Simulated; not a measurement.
Method: DFT PBE, scalar-relativistic, plane waves, PAW. All cells share a 420 eV cutoff and Γ-centred k meshes spaced at most about 0.3 Å⁻¹ (about 0.25 or finer for metals, 2π included). No spin polarisation.

These are static total energies at zero pressure.

Question: Order these relaxed structures of In4PtSe by energy, lowest first, with the energy over the lowest of them.
A. Space group P4/mmm (No. 123), tetragonal, a = 4.730 Å, c = 7.136 Å. Around In lie 2 Pt at 2.84 Å, 2 Se at 3.10 Å, 1 In at 3.14 Å and 4 In at 3.34 Å; around Pt lie 8 In at 2.84 Å; Se is surrounded by 8 In at 3.10 Å.
B. Space group P4/mcc (No. 124), tetragonal, a = 6.950 Å, c = 5.960 Å. In is surrounded by 2 Pt at 2.87 Å, 1 In at 2.95 Å and 2 Se at 3.22 Å; around Pt lie 8 In at 2.87 Å and 2 Pt at 2.98 Å; Se has 2 Se at 2.98 Å and 8 In at 3.22 Å.
C. Space group P-6m2 (No. 187), hexagonal, a = 3.867 Å, c = 11.921 Å. In on its first site is surrounded by 3 Pt at 2.76 Å and 4 In at 3.26–3.30 Å; In on its second site has 3 Se at 2.93 Å, 3 In at 3.30 Å and 7 In at 3.80–3.87 Å; Pt has 6 In at 2.76 Å; Se is surrounded by 6 In at 2.93 Å.

Answer: A (0 meV/atom), C (32 meV/atom), B (104 meV/atom). Counting In or Pt atoms around Se (for each partner element, those within 1.25 times its shortest distance or 1.15 times the sum of covalent radii, where it is the nearest in units of that sum or under 1.3; the shortest distance is added where it is long for a bond): A has Se 8 from 3.1 Å; C has Se 6; B has Se 8 from 3.2 Å. All come from invented guesses.

Spin–orbit coupling, which can matter for Pt, is left out. Cells relaxed within their symmetry can be saddle points. Some candidate types were left out of the draw beforehand, so a known form may be missing.
